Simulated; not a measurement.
**In₇S: start and end of a relaxation**

The guess for In₇S was proposed by analogy with related compounds (Im-3m, No. 229). Its size is a guess.

start.cif

```cif
data_structure
_symmetry_space_group_name_H-M 'Im-3m'
_symmetry_Int_Tables_number 229
_cell_length_a 7.2800
_cell_length_b 7.2800
_cell_length_c 7.2800
_cell_angle_alpha 90.000
_cell_angle_beta 90.000
_cell_angle_gamma 90.000
_cell_volume 385.83
loop_
_atom_site_label
_atom_site_type_symbol
_atom_site_symmetry_multiplicity
_atom_site_Wyckoff_symbol
_atom_site_fract_x
_atom_site_fract_y
_atom_site_fract_z
_atom_site_occupancy
In1 In 6 b 0.50000 0.00000 0.00000 1
In2 In 8 c 0.25000 0.75000 0.25000 1
S1 S 2 a 0.00000 0.00000 0.00000 1
```

Method: DFT PBE, scalar-relativistic, plane waves, PAW. Cutoff 420 eV, Gaussian smearing, Γ-centred meshes. Cell and atoms relax first on a coarse mesh, the cell is then made exact in the group found at 0.06 to 0.08 Å, and last on a converged mesh; the steps can't lower the symmetry of their start. No spin polarisation.

end.cif

```cif
data_structure
_symmetry_space_group_name_H-M 'Im-3m'
_symmetry_Int_Tables_number 229
_cell_length_a 7.5133
_cell_length_b 7.5133
_cell_length_c 7.5133
_cell_angle_alpha 90.000
_cell_angle_beta 90.000
_cell_angle_gamma 90.000
_cell_volume 424.13
loop_
_atom_site_label
_atom_site_type_symbol
_atom_site_symmetry_multiplicity
_atom_site_Wyckoff_symbol
_atom_site_fract_x
_atom_site_fract_y
_atom_site_fract_z
_atom_site_occupancy
In1 In 6 b 0.50000 0.00000 0.00000 1
In2 In 8 c 0.25000 0.75000 0.25000 1
S1 S 2 a 0.00000 0.00000 0.00000 1
```

The symmetry stays Im-3m (No. 229). The volume per atom grows by 9.9 %, from 24.1 to 26.5 Å³. The shortest distance goes from 3.15 Å (In–S and In–In) to 3.25 Å (In–S and In–In).

```
Volume per atom                          : 26.51 Å³
Density                                  : 6.54 g/cm³
Energy over the elements                 : 0.00 eV/atom
Gap on the 6×6×6 mesh of the 8-atom cell : 0 eV (a metal)
```

The zero of energy is the elements' standard structures at the same level; no fitted shifts are applied. The formation energy is too near zero to say whether this cell lies below the elements.

The last run used Gaussian smearing of 0.10 eV. The k mesh leaves some 4 meV/atom of noise in the energy of each metallic cell. The reference form of S is held partly by dispersion forces, which this level lacks. Symmetry constrained the relaxation, so the result can be a saddle point. Another cell of the same search, in P-3m1, lies 70 meV/atom lower, so this cell isn't the stable form at this level.

Run times: 3 of the runs behind this (PBE cell relaxation; inputs of 8 to 16 atoms) needed 5.5 s to 6.7 min of wall time each, on one thread of Intel Xeon 6975P-C (Granite Rapids). Launch command: `dft run input.yaml --threads 1 --pin off --max-ram 2560MiB --backend cpu --events-out ev --progress --plain --runs-dir out`. The hosts were shared with other jobs. The program was a development build.
